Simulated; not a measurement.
Theory: DFT PBE, scalar-relativistic, plane waves, PAW. All cells share a 420 eV cutoff and Γ-centred k meshes spaced at most about 0.3 Å⁻¹ (2π included). No spin polarisation in the final relaxations.

These are static total energies at zero pressure.

Two relaxed structures of Cd₄Te₃Se:

A.

Space group Amm2 (No. 38). a = 4.610 Å, b = 9.218 Å, c = 13.012 Å, α = 90.00°, β = 90.00°, γ = 90.00°
```csv
atom,site,symmetry,x,y,z
Cd,4d,m..,0.0000,0.7395,0.7457
Cd,2b,mm2,0.5000,0.5000,0.5086
Cd,2b,mm2,0.5000,0.5000,0.9997
Te,2a,mm2,0.0000,0.5000,0.1263
Te,4e,m..,0.5000,0.7514,0.8749
Se,2a,mm2,0.0000,0.5000,0.6241
```

B.

Space group P-4m2 (No. 115). a = 4.611 Å, b = 4.611 Å, c = 12.992 Å, α = 90.00°, β = 90.00°, γ = 90.00°
```json
{"atom": "Cd", "site": "2g", "symmetry": "2mm.", "x": "0.5000", "y": "0.0000", "z": "0.6118"}
{"atom": "Cd", "site": "2g", "symmetry": "2mm.", "x": "0.0000", "y": "0.5000", "z": "0.8703"}
{"atom": "Te", "site": "1a", "symmetry": "-4m2", "x": "0.0000", "y": "0.0000", "z": "0.0000"}
{"atom": "Te", "site": "2f", "symmetry": "2mm.", "x": "0.5000", "y": "0.5000", "z": "0.2591"}
{"atom": "Se", "site": "1d", "symmetry": "-4m2", "x": "0.0000", "y": "0.0000", "z": "0.5000"}
```

Question: Which arrangement of the elements on these sites is preferred, and by what margin?

Answer: B is lower, by 3 meV/atom. The two share one framework of sites and differ in which element sits where. A has Te and Se ordered on zinc blende sites, space group Amm2 (No. 38), 34.6 Å³/atom and a gap of 0.33 eV on its mesh; B has Te and Se ordered on zinc blende sites, space group P-4m2 (No. 115), 34.5 Å³/atom and a gap of 0.48 eV. Counting Se or Te atoms around Cd (for each partner element, those within 1.25 times its shortest distance or 1.15 times the sum of covalent radii, where it is the nearest in units of that sum or under 1.3), A and B both have Cd 4. In A, around Cd on a site of symmetry m lie 1 Se at 2.72 Å and 3 Te at 2.85–2.86 Å; around Te on a site of symmetry mm2 lie 4 Cd at 2.83–2.86 Å; Se is surrounded by 4 Cd at 2.72–2.75 Å; 3 more sites not described. In B, Cd on its first site has 2 Se at 2.73 Å and 2 Te at 2.85 Å; around Te on a site of symmetry -4m2 lie 4 Cd at 2.86 Å; Se has 4 Cd at 2.73 Å; 2 more sites not described. Both come from invented guesses.

These runs have no spin–orbit coupling, which can matter for Te. Kohn–Sham gaps at this level usually fall short of measured ones. The missing spin–orbit coupling can work the other way here. Cells relaxed within their symmetry can be saddle points.

Cost: of two of the runs behind this (PBE cell relaxation; inputs of 8 atoms), the shorter took 14 min of wall time and the longer 16 min, on one thread of Intel Xeon at 2.5 GHz (Skylake/Cascade Lake). Launch command: `dft run input.yaml --threads 1 --pin off --max-ram 2560MiB --backend cpu --events-out ev --progress --plain --runs-dir out`. The hosts were shared with other jobs. The program was a development build.
